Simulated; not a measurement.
**YbPd2P2 (I4/mmm): equation of state**

One table from this session's results is given with a row withheld; the runs are named, their logs left out.

Method: DFT PBE+U (U_eff = 6 eV on Yb 4f), scalar-relativistic, plane waves, PAW.

### Starting point

It takes space group I4/mmm (No. 139, tetragonal). Conventional cell: a = 4.166 Å, b = 4.166 Å, c = 9.753 Å, α = 90.00°, β = 90.00°, γ = 90.00°. Around Yb (site symmetry 4/mmm) lie 8 P at 3.14 Å and 8 Pd at 3.21 Å. P (site symmetry 4mm) has 1 P at 2.19 Å and 4 Pd at 2.48 Å and 4 Yb at 3.14 Å as nearest neighbours. Pd (site symmetry -4m2) has 4 P at 2.48 Å as nearest neighbours.

Structure file:

```
Yb P Pd
1.0
    -2.08322    2.08322    4.87639
     2.08322   -2.08322    4.87639
     2.08322    2.08322   -4.87639
Yb P Pd
1 2 2
Direct
  0.00000 0.00000 0.00000
  0.38759 0.38759 0.00000
  0.61241 0.61241 0.00000
  0.75000 0.25000 0.50000
  0.25000 0.75000 0.50000
```

This cell comes from an earlier session at PBE+U (U_eff = 6 eV on Yb 4f): 16.930 Å³/atom at 0.00 GPa, on a 14×14×14 mesh.

Volume factors to run: 0.980, 1.020, 0.960, 1.040.

The first run:

Input file input.yaml:

```yaml
crystal:
  lattice:
    - [-2.069241626, 2.069241626, 4.84365881]
    - [2.069241626, -2.069241626, 4.84365881]
    - [2.069241626, 2.069241626, -4.84365881]
  atoms:
    - { symbol: Yb, position: [0.0, 0.0, 0.0] }
    - { symbol: P, position: [0.3875887501, 0.3875887501, 0.0] }
    - { symbol: P, position: [0.6124112499, 0.6124112499, 0.0] }
    - { symbol: Pd, position: [0.75, 0.25, 0.5] }
    - { symbol: Pd, position: [0.25, 0.75, 0.5] }
basis:
  ecutwfc: 420
  ecutrho_ratio: 4
kpoints:
  mp_grid: { grid: [14, 14, 14] }
hamiltonian:
  xc: pbe
  hubbard: { sites: [{ species: Yb, l: f, u_eff: 6.0 }] }
scf:
  occupations: { method: gaussian, width: 0.05 }
output:
  forces: true
  stress: true
  eigenvalues: true
  populations: true
relax:
  f_tol: 0.01
  max_steps: 40
  cell: { stress_tol: 0.1, fix: [volume] }
```

On the command line:

```
dft run input.yaml --threads 4 --pin off --max-ram 10240MiB --backend cpu --events-out ev --progress --plain --runs-dir out
```

Steps of the session up to this table: Volume × 0.980; At 1.020 of the relaxed volume; At 0.960 of the relaxed volume; Volume × 1.040.

One of the session's tables, all rows but one given; the rest of the session is left out.

It belongs to the step «Energy and pressure against volume». 

```
volume (Å³/atom)  energy (meV/atom)  pressure (GPa)
          16.253              10.27            5.05
          16.592               2.48            2.38
          16.930               0.00            0.00
          17.269                  ?               ?
          17.607               8.75           -3.99
```

**Question.** Estimate the row for volume (Å³/atom) = 17.269.

Worked estimate for «energy (meV/atom)». A straight line through the neighbours (16.930, 0.00) and (17.607, 8.75) gives 0.00 + (8.75 − 0.00) × (17.269 − 16.930) / (17.607 − 16.930) = 4.38; a parabola fitted to 3 rows on both sides gives 2.09.

The run gave: energy (meV/atom): 2.27; pressure (GPa): -2.11. In «energy (meV/atom)» the line misses by +2.11 and the parabola by -0.18.

Limits of these values: Warnings in the runs' records: filled band counts differ across k points.

Wall times with 5 atoms in the input, where recorded: PBE+U single point, 84 s; PBE+U fixed-volume relaxation (4 runs), 78 to 87 s each. They ran on 4 threads of Arm Neoverse V1. The times give a sense of scale, and aren't a controlled comparison. The hosts were shared, and the program was a development build.
